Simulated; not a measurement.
Input

```yaml
crystal:
  lattice:
    - [0.0, 2.5729102913, 2.5729102913]
    - [2.5729102913, 0.0, 2.5729102913]
    - [2.5729102913, 2.5729102913, 0.0]
  atoms:
    - { symbol: Ni, position: [0.125, 0.125, 0.125], spin: 0.854 }
    - { symbol: Ni, position: [0.875, 0.875, 0.875], spin: 0.854 }
hamiltonian:
  xc: revpbe
  pseudopotentials:
    kind: paw
    paw:
      Ni: "pseudopotentials/Ni.paw"
basis:
  ecutwfc: 420
  fft_grid_basis: typed
kpoints:
  mp_grid: { grid: [17, 17, 17], shift: [0, 0, 0] }
magnetization:
  spin_polarized: true
scf:
  occupations: { method: fermi_dirac, width: 0.05 }
```

Terminal output

```
Engine: dft, aarch64-unknown-linux-gnu
Pseudopotentials: kind: paw
Pseudopotential: Ni, paw, valence charge 18, recommended cutoff 420 eV (normal) 
Functional definition: revPBE
  parameter kappa = 1.245
  parameter beta = 0.06672455060314922
  exchange = pbe_x(kappa = kappa, mu = beta*pi^2/3)
  correlation = pbe_c(beta = beta)
Crystal: 2 atoms, lattice volume = 34.065 Å³
Basis set: ecut = 420 eV, 645 PW (Γ)
Bands: 23, of which v1, the nominal top of the filled ones, is band 18 counted from 1 (17 counted from 0)
Symmetry: 48 space group operations
Space group: Fd-3m (ITA 227), of the structure as read, at distance tolerance 3.2e-5 Å
Magnetic group: BNS 227.128 (UNI 1630), of the structure as read, at distance tolerance 3.2e-5 Å
k-points: 165 of 4913
Non-local potential: Ni, projectors of the file, l = 0: 3, l = 1: 2, l = 2: 3, l = 3: 1
PAW form: soft (Blöchl's): semilocal exchange-correlation on the pseudo side does not see the compensation charge
PAW frozen core: Ni, regenerated for the run's functional, and the local potential with it (the file was generated under x = pbe(κ = 0.804, μ = 0.2195149727645171), c = pbe(β = 0.06672455060314922))
PAW one-centre angular grid: Ni, 590 points (default); XC on 64 Gauss nodes
Initial density: superposition of atomic densities (chi_scale 0.1, normalization cell)
Starting moments: Σ|m| = 1.708 μB on 2 of 2 sites
Initial wavefunctions: pseudopotential atomic-orbital guess
Functional: x = revpbe(κ = 1.245, μ = 0.2195149727645171), c = pbe(β = 0.06672455060314922)
iter 1 solved again at ethr=4.71e-4 eV; its pass at ethr=3.10e-3 eV (dr2=1.69e-1 eV) is discarded
SCF iter   1: F=—  HF=-11681.991540 eV  |F-HF|=—  |Δ(HF+E_count)|=         —  Δρ=3.97e-2 (↑3.97e-2 ↓3.50e-2)  dr2=1.71e-1  dr2_m=3.82e-1  M=1.967 μB ∫|m|=2.077 μB  β_m=0.30  ethr=4.71e-4  ⟨swp⟩=1.0  Hψ=39539  notcnv=0
Mixer restart at iter 1: flushing history
spin=Collinear: Kerker preconditioning applied to the charge; magnetization (m = ρ↑ − ρ↓) channel mixes plain (no charge-response kernel on spin).
SCF iter   2: F=—  HF=-11682.719787 eV  |F-HF|=—  |Δ(HF+E_count)|=   7.28e-1  Δρ=3.20e-2 (↑3.20e-2 ↓1.28e-2)  dr2=3.20e-1  dr2_m=9.85e-2  M=1.829 μB ∫|m|=1.967 μB  β_m=0.53  ethr=4.71e-4  ⟨swp⟩=2.0  Hψ=8644  notcnv=0
SCF iter   3: F=—  HF=-11683.779423 eV  |F-HF|=—  |Δ(HF+E_count)|=    1.06e0  Δρ=1.44e-2 (↑1.44e-2 ↓1.18e-2)  dr2=2.54e-1  dr2_m=3.56e-3  M=1.708 μB ∫|m|=1.881 μB  β_m=0.76  ethr=4.71e-4  ⟨swp⟩=3.0  Hψ=13199  notcnv=0
SCF iter   4: F=—  HF=-11684.338483 eV  |F-HF|=—  |Δ(HF+E_count)|=   5.59e-1  Δρ=2.67e-2 (↑1.40e-2 ↓2.67e-2)  dr2=4.43e-1  dr2_m=1.41e-2  M=1.569 μB ∫|m|=1.768 μB  β_m=0.72  ethr=4.71e-4  ⟨swp⟩=2.2  Hψ=11276  notcnv=0
SCF iter   5: F=—  HF=-11684.263090 eV  |F-HF|=—  |Δ(HF+E_count)|=   7.54e-2  Δρ=8.55e-3 (↑8.13e-3 ↓8.55e-3)  dr2=4.16e-2  dr2_m=7.50e-5  M=1.593 μB ∫|m|=1.807 μB  β_m=0.86  ethr=4.71e-4  ⟨swp⟩=3.1  Hψ=15976  notcnv=0  defer=1
SCF iter   6: F=—  HF=-11684.288353 eV  |F-HF|=—  |Δ(HF+E_count)|=   2.53e-2  Δρ=1.54e-3 (↑1.27e-3 ↓1.54e-3)  dr2=3.19e-3  dr2_m=1.02e-4  M=1.603 μB ∫|m|=1.816 μB  β_m=0.93  ethr=1.16e-4  ⟨swp⟩=2.0  Hψ=14583  notcnv=0  defer=6
SCF iter   7: F=—  HF=-11684.288524 eV  |F-HF|=—  |Δ(HF+E_count)|=   1.71e-4  Δρ=1.70e-3 (↑4.79e-4 ↓1.70e-3)  dr2=7.14e-4  dr2_m=1.86e-4  M=1.608 μB ∫|m|=1.824 μB  β_m=0.96  ethr=8.85e-6  ⟨swp⟩=2.3  Hψ=10222  notcnv=0  defer=6
SCF iter   8: F=—  HF=-11684.288787 eV  |F-HF|=—  |Δ(HF+E_count)|=   2.63e-4  Δρ=5.40e-4 (↑1.19e-4 ↓5.40e-4)  dr2=7.62e-5  dr2_m=1.88e-5  M=1.609 μB ∫|m|=1.826 μB  β_m=0.98  ethr=1.98e-6  ⟨swp⟩=2.2  Hψ=10888  notcnv=0  defer=6
SCF iter   9: F=—  HF=-11684.288804 eV  |F-HF|=—  |Δ(HF+E_count)|=   1.75e-5  Δρ=4.89e-5 (↑4.28e-5 ↓4.89e-5)  dr2=1.95e-6  dr2_m=1.12e-8  M=1.609 μB ∫|m|=1.826 μB  β_m=0.99  ethr=2.12e-7  ⟨swp⟩=2.0  Hψ=10889  notcnv=0  defer=6
SCF iter  10: F=—  HF=-11684.288805 eV  |F-HF|=—  |Δ(HF+E_count)|=   4.51e-7  Δρ=1.49e-5 (↑7.04e-6 ↓1.49e-5)  dr2=9.85e-8  dr2_m=5.78e-9  M=1.609 μB ∫|m|=1.826 μB  β_m=1.00  ethr=5.42e-9  ⟨swp⟩=2.0  Hψ=11067  notcnv=0  defer=6
SCF iter  11: F=-11684.288805 eV  HF=-11684.288805 eV  |F-HF|=1.99e-9  |Δ(HF+E_count)|=   4.96e-9  Δρ=2.87e-6 (↑1.01e-6 ↓2.87e-6)  dr2=3.17e-9  dr2_m=3.11e-10  M=1.609 μB ∫|m|=1.826 μB  ethr=2.74e-10  ⟨swp⟩=1.5  Hψ=21141  notcnv=0
SCF 1 converged in 11 iterations: F = -11684.288805 eV  dr2 = 3.17e-9
SCF converged after 11 iterations
Magnetization: 1.6086 μB (18.8043 up, 17.1957 down)
Absolute magnetization: 1.8276 μB (∫|ρ↑−ρ↓|, with the PAW one-centre terms)
Spin contamination: 0.0249 ħ² per cell (⟨S²⟩ above its minimum at these occupations)
Per-site moments (μB) at R_I (Å): [(0.84850243260159, 0.9191348404937407), (0.84850243260159, 0.9191348404937407)]
Free energy (F): -11684.288805 eV
Harris-Foulkes:  -11684.288805 eV  (|F-HF|=1.99e-9)
Internal energy: -11684.258801 eV  (E = F + TS)
E sigma→0 (E₀):  -11684.273803 eV
Entropy (-TS):   -0.030004 eV (-15.002 meV/atom)
Fermi energy:    10.162348 eV
--- Per-component energies (eV) ---
  E_band       = -854.649010
  E_kinetic    = 561.718384
  E_local      = -8982.609151  (includes V_loc(G=0)·N_el)
  E_nonlocal   = 1278.261280
  E_hartree    = 3781.060930
  E_xc         = -165.669249
  E_vxc        = -213.001257  (∫ρ·V_xc dr)
  E_paw        = -3272.990779  (= ΣΔE_a)
  E_vpaw       = -1061.134619  (= ΣTr[D̂ρ^β])
  E_aug_tail   = 0.001358  (compensation charges beyond the density's cutoff)
  E_ewald      = -4883.968610
  E_core_change = -0.062964  (= ΣΔE_core)
  E_smearing   = -0.030004  (= −TS)
  E_closure    = -0.000000  (closes the sum)
  Σ components = -11684.288805   (vs F -11684.288805, Δ=0.00e0)
```

Cost: the run behind this (2 atoms in its input) took 8.5 s (wall time) on 2 threads of Arm Neoverse V1. The host was shared with other jobs. The program was a development build.
